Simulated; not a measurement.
Computed with DFT PBE, scalar-relativistic, plane waves, PAW. Cutoff 420 eV, Γ-centred meshes of about 0.25 Å⁻¹ or finer for metals and 0.3 Å⁻¹ for insulators (2π included), Gaussian smearing. No spin polarisation.

Temperature and zero-point effects are left out.

Two relaxed structures of In6O:

A.

```yaml
crystal:
  lattice:
    - [2.91831, 1.68489, 5.79670]
    - [-2.91831, 1.68489, 5.79670]
    - [0.00000, -3.36978, 5.79670]
  atoms:
    - { symbol: In, position: [0.42732, 0.74355, 0.08202] }
    - { symbol: In, position: [0.74355, 0.08202, 0.42732] }
    - { symbol: In, position: [0.57268, 0.25645, 0.91798] }
    - { symbol: In, position: [0.91798, 0.57268, 0.25645] }
    - { symbol: In, position: [0.08202, 0.42732, 0.74355] }
    - { symbol: In, position: [0.25645, 0.91798, 0.57268] }
    - { symbol: O, position: [0.00000, 0.00000, 0.00000] }
```

B.

```yaml
crystal:
  lattice:
    - [5.88166, 0.00000, 0.00000]
    - [-2.94083, 5.09367, 0.00000]
    - [0.00000, 0.00000, 11.46251]
  atoms:
    - { symbol: In, position: [0.66404, 0.67398, 0.62402] }
    - { symbol: In, position: [0.00994, 0.67398, 0.87598] }
    - { symbol: In, position: [0.32602, 0.33596, 0.87598] }
    - { symbol: In, position: [0.00994, 0.33596, 0.62402] }
    - { symbol: In, position: [0.66404, 0.99006, 0.87598] }
    - { symbol: In, position: [0.32602, 0.99006, 0.62402] }
    - { symbol: In, position: [0.99006, 0.66404, 0.37598] }
    - { symbol: In, position: [0.33596, 0.00994, 0.12402] }
    - { symbol: In, position: [0.99006, 0.32602, 0.12402] }
    - { symbol: In, position: [0.67398, 0.00994, 0.37598] }
    - { symbol: In, position: [0.67398, 0.66404, 0.12402] }
    - { symbol: In, position: [0.33596, 0.32602, 0.37598] }
    - { symbol: O, position: [0.66667, 0.33333, 0.75000] }
    - { symbol: O, position: [0.33333, 0.66667, 0.25000] }
```

Task: Which is lower in energy, and by how much?

Result: They are level within the accuracy (4 meV/atom apart, with A the lower in these runs). A has space group R-3 (No. 148), 24.4 Å³/atom and no gap on its mesh; B has space group P-31c (No. 163), 24.5 Å³/atom and no gap. In A, In is surrounded by 1 O at 2.48 Å and 12 In at 3.31–3.55 Å; O is surrounded by 6 In at 2.48 Å. In B, In is surrounded by 1 O at 2.48 Å and 12 In at 3.33–3.53 Å; O is surrounded by 6 In at 2.48 Å. Both come from trial cells of a structure search, whose lowest cell (P3m1, 24.8 Å³/atom) lies 110 meV/atom below the lower of the two.

For metals, differences of a few meV/atom aren't resolved. Trial moments fell under 0.15 μB along the way in R-3 and P-31c; another start might hold them. Cells relaxed within their symmetry can be saddle points. Some candidate types were left out of the draw beforehand, so a known form may be missing.

Wall-clock times with 7 to 14 atoms in the input, where recorded: PBE single point (4 runs), 21 to 34 s each on one thread; PBE cell relaxation (3 runs), 2 to 6.8 min each on 1 to 4 threads. They ran on Arm Neoverse V2 or Intel Xeon 6975P-C (Granite Rapids). Launch command of the longest: `dft run input.yaml --threads 4 --pin off --max-ram 10240MiB --backend cpu --events-out ev --progress --plain --runs-dir out`. The times give a sense of scale, and aren't a controlled comparison. The hosts were shared with other jobs. The program was a development build.
